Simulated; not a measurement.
**A sheet of ZrO2 under strain**

A free-standing layer, 3 atoms in a cell of 3.266 × 3.266 Å at 120° (1T type), 1.94 Å between its outer nuclei, built from a prototype, its stability not tested in these runs. The program: PBE+D3(BJ), PAW, 420 eV, 9×9×1 mesh. It is strained by x per cent equally along both axes, atoms relaxed; y is the tensile stress along x per length. The small cell can't ripple, as a free sheet would under compression.

| x (%) | y (N/m) |
| --- | --- |
| -4.0 | ? |
| -2.0 | -4.29 |
| 0.0 | 0.00 |
| 2.0 | 3.66 |
| 4.0 | 6.79 |
| 7.0 | 10.55 |

**Question.** Fit y = c1 x + c2 x² to the other rows, give the stiffness, and predict the missing row.

**Answer.** Least squares on the rows shown. y = 1.983 x − 0.06846 x². The stiffness C11 + C12 is 100 c1 = 198 N/m, and the parabola would peak at x = 14 %, far outside the rows, so that is no strength. At x = -4.0 the fit asked for gives -9.03 N/m. The run gave -9.24 N/m, so the fit is 0.21 N/m too high, 1.1 % of the span of the series, against an rms of 0.04 N/m on the fitted rows. The row lies outside the fitted range. With a term in x³ added, a fit to the same known rows predicts -9.26 N/m, so most of the miss is curvature that the known rows already hold.

Wall times with 3 atoms in the input, where recorded: PBE+D3(BJ) relaxation (5 runs), 16 to 24 s each on one thread (processor not recorded); PBE+D3(BJ) cell relaxation, 42 s on one thread of Intel Xeon at 2.5 GHz (Skylake/Cascade Lake). Each time covers all that its run computed. Some hosts were shared, so the times are rough. The program was a development build.
